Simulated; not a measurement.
## Relaxing an invented Mg4S structure

Level of theory: DFT PBE, scalar-relativistic, plane waves, PAW. Cutoff 420 eV, Gaussian smearing, Γ-centred meshes. Cell and atoms relax first on a coarse mesh, the cell is then made exact in the group found at 0.06 to 0.08 Å, and last on a converged mesh; the steps can't lower the symmetry of their start. No spin polarisation.

This trial cell of Mg4S was written down by chemical analogy (P-3m1, No. 164). Its size is a guess.

```cif
data_structure
_symmetry_space_group_name_H-M 'P-3m1'
_symmetry_Int_Tables_number 164
_cell_length_a 3.4000
_cell_length_b 3.4000
_cell_length_c 18.8000
_cell_angle_alpha 90.000
_cell_angle_beta 90.000
_cell_angle_gamma 120.000
_cell_volume 188.21
loop_
_atom_site_label
_atom_site_type_symbol
_atom_site_symmetry_multiplicity
_atom_site_Wyckoff_symbol
_atom_site_fract_x
_atom_site_fract_y
_atom_site_fract_z
_atom_site_occupancy
Mg1 Mg 2 c 0.00000 0.00000 0.74100 1
Mg2 Mg 2 d 0.66667 0.33333 0.62100 1
Mg3 Mg 1 a 0.00000 0.00000 0.00000 1
Mg4 Mg 2 d 0.66667 0.33333 0.13800 1
Mg5 Mg 1 b 0.00000 0.00000 0.50000 1
S1 S 2 d 0.33333 0.66667 0.06900 1
```

Formation energies are uncorrected and refer to the elements' standard structures at the same level.

**Question.** What does it relax into?

**Answer.** The symmetry stays P-3m1 (No. 164). The volume per atom grows by 19.4 %, from 18.8 to 22.5 Å³. The shortest distance goes from 2.35 Å (Mg–S) to 2.55 Å (Mg–S). Conventional cell: a = 3.501 Å, c = 21.180 Å. Mg on a site of symmetry 3m is surrounded by 6 Mg at 3.20–3.21 Å and 6 Mg at 3.50 Å; Mg on a second site of symmetry 3m has 6 Mg at 3.20–3.21 Å and 6 Mg at 3.50 Å; Mg on a site of symmetry -3m is surrounded by 6 S at 2.55 Å; Mg on a third site of symmetry 3m is surrounded by 3 S at 2.55 Å and 3 Mg at 3.21 Å; S is surrounded by 6 Mg at 2.55 Å; 1 more site not described.

```
Mg S
1.0
     3.50069    0.00000    0.00000
    -1.75035    3.03169    0.00000
     0.00000    0.00000   21.17958
Mg S
8 2
Direct
  0.00000 0.00000 0.73513
  0.66667 0.33333 0.61795
  0.00000 0.00000 0.00000
  0.66667 0.33333 0.14712
  0.33333 0.66667 0.85288
  0.00000 0.00000 0.26487
  0.33333 0.66667 0.38205
  0.00000 0.00000 0.50000
  0.33333 0.66667 0.07358
  0.66667 0.33333 0.92642
```

**Question.** How does it come out in energy, and is it a metal?

**Answer.**

- Formation energy: −0.46 eV/atom
- Gap on the 12×12×2 mesh of the 10-atom cell: 0 eV (a metal)

A negative formation energy is needed for stability but isn't enough: competing phases decide.

The last run used Gaussian smearing of 0.10 eV. The reference form of S is held partly by dispersion forces, which this level lacks. A later test with randomly moved atoms ended 3 meV/atom higher, in P-3m1 at a loose tolerance, which is no clear verdict on its stability.

Timing: of two of the runs behind this (PBE cell relaxation; inputs of 10 atoms), the shorter needed 35 s of wall time and the longer 3.7 min, on one thread of AMD EPYC (Zen 3). Launch command: `dft run input.yaml --threads 1 --pin off --max-ram 2560MiB --backend cpu --events-out ev --progress --plain --runs-dir out`. The hosts were shared, so the times are rough. The program was a development build.
